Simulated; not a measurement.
Molecular dynamics on a 2×2×1 supercell (16 atoms) of Si (lonsdaleite), relaxed with r2SCAN. Forces come from PBEsol in a plane-wave code: constant energy and volume (NVE), velocities drawn at 600 K, steps of 1.5 fs. Spin polarisation is off, nuclei are classical, and the run is far too short for thermal averages.

```yaml
crystal:
  lattice:
    - [7.6642590827, 0.0, 0.0]
    - [-3.8321295414, 6.6374430668, 0.0]
    - [0.0, 0.0, 6.3412168871]
  atoms:
    - { symbol: Si, position: [0.1666666667, 0.3333333333, 0.0005609413] }
    - { symbol: Si, position: [0.3333333333, 0.1666666667, 0.5005609413] }
    - { symbol: Si, position: [0.1666666667, 0.3333333333, 0.3744390587] }
    - { symbol: Si, position: [0.3333333333, 0.1666666667, 0.8744390587] }
    - { symbol: Si, position: [0.1666666667, 0.8333333333, 0.0005609413] }
    - { symbol: Si, position: [0.3333333333, 0.6666666667, 0.5005609413] }
    - { symbol: Si, position: [0.1666666667, 0.8333333333, 0.3744390587] }
    - { symbol: Si, position: [0.3333333333, 0.6666666667, 0.8744390587] }
    - { symbol: Si, position: [0.6666666667, 0.3333333333, 0.0005609413] }
    - { symbol: Si, position: [0.8333333333, 0.1666666667, 0.5005609413] }
    - { symbol: Si, position: [0.6666666667, 0.3333333333, 0.3744390587] }
    - { symbol: Si, position: [0.8333333333, 0.1666666667, 0.8744390587] }
    - { symbol: Si, position: [0.6666666667, 0.8333333333, 0.0005609413] }
    - { symbol: Si, position: [0.8333333333, 0.6666666667, 0.5005609413] }
    - { symbol: Si, position: [0.6666666667, 0.8333333333, 0.3744390587] }
    - { symbol: Si, position: [0.8333333333, 0.6666666667, 0.8744390587] }
kpoints:
  mp_grid: { grid: [3, 3, 2] }
hamiltonian:
  xc: pbesol
scf:
  occupations: { method: fermi_dirac, width: 0.052 }
md:
  ensemble: nve
  temperature: 600
  timestep: 1.5
  n_steps: 20
  initial_velocities: maxwell_boltzmann
  seed: 2514
```

Command: `dft run input.yaml --threads 4 --pin off --max-ram 3686MiB --backend cpu --events-out ev --progress --plain --runs-dir out`. It took 87 s on 4 threads of Arm Neoverse N1, with other jobs on the host, load about 0.9 per core; peak host memory 0.72 GiB.

```
step  t (fs)  T (K)  free energy F from step 0 (meV/atom)  kinetic energy (meV/atom)  largest force (eV/Å)
   0       0    600                                   0.0                       72.7                  0.04
   1     1.5    594                                   0.8                       71.9                  0.25
   2       3    577                                   2.8                       69.9                  0.48
   3     4.5    550                                   6.1                       66.7                  0.71
   4       6    516                                  10.2                       62.5                  0.93
   5     7.5    475                                  15.2                       57.6                  1.13
   6       9    432                                  20.5                       52.3                  1.31
   7    10.5    387                                  25.9                       46.9                  1.46
   8      12    343                                  31.2                       41.6                  1.59
   9    13.5    303                                  36.1                       36.7                  1.70
  10      15    269                                  40.3                       32.6                  1.78
  11    16.5    241                                  43.6                       29.2                  1.84
  12      18    222                                  46.0                       26.9                  1.87
  13    19.5    210                                  47.4                       25.5                  1.88
  14      21    207                                  47.8                       25.1                  1.86
  15    22.5    211                                  47.3                       25.5                  1.83
  16      24    220                                  46.1                       26.7                  1.78
  17    25.5    234                                  44.4                       28.4                  1.71
  18      27    251                                  42.3                       30.5                  1.63
  19    28.5    270                                  40.1                       32.7                  1.54
  20      30    288                                  37.9                       34.8                  1.44
```

The temperature starts at 600 K, is lowest at step 14 (207 K, 21 fs) and ends at 288 K. The atoms start on their lattice sites with kinetic energy alone, so much of it first passes into potential energy. The conserved energy stays within 0.15 meV an atom. By the last step the atoms have moved 0.13 Å in the root mean square, the drift of the whole cell taken out, 0.21 Å at most.

Positions (Å) and forces (eV/Å) at step 20:
```
Si   0.063   2.246   0.046     0.157  -0.092  -0.586
Si   1.759   1.083   3.146     0.967   0.402   0.392
Si  -0.178   2.123   2.361     0.423   0.139  -0.004
Si   1.952   1.105   5.554     0.708   0.294   0.271
Si  -1.854   5.501   0.034    -0.108   0.722  -0.635
Si  -0.042   4.322   3.112     0.076  -0.041   0.269
Si  -1.856   5.532   2.346    -0.202   0.224   0.132
Si   0.003   4.431   5.446     0.195  -0.240   0.541
Si   3.970   2.368   0.012    -0.974  -0.928   0.504
Si   5.686   1.006   3.259    -0.434  -0.625  -0.495
Si   3.822   2.223   2.575    -0.541   0.180  -1.225
Si   5.833   1.145   5.584    -0.224   0.028   0.264
Si   1.908   5.539  -0.052    -0.192   0.242   0.140
Si   3.880   4.529   3.144    -0.390  -0.771   0.162
Si   1.848   5.392   2.303     0.454   0.780   0.299
Si   3.864   4.555   5.518     0.085  -0.315  -0.029
```
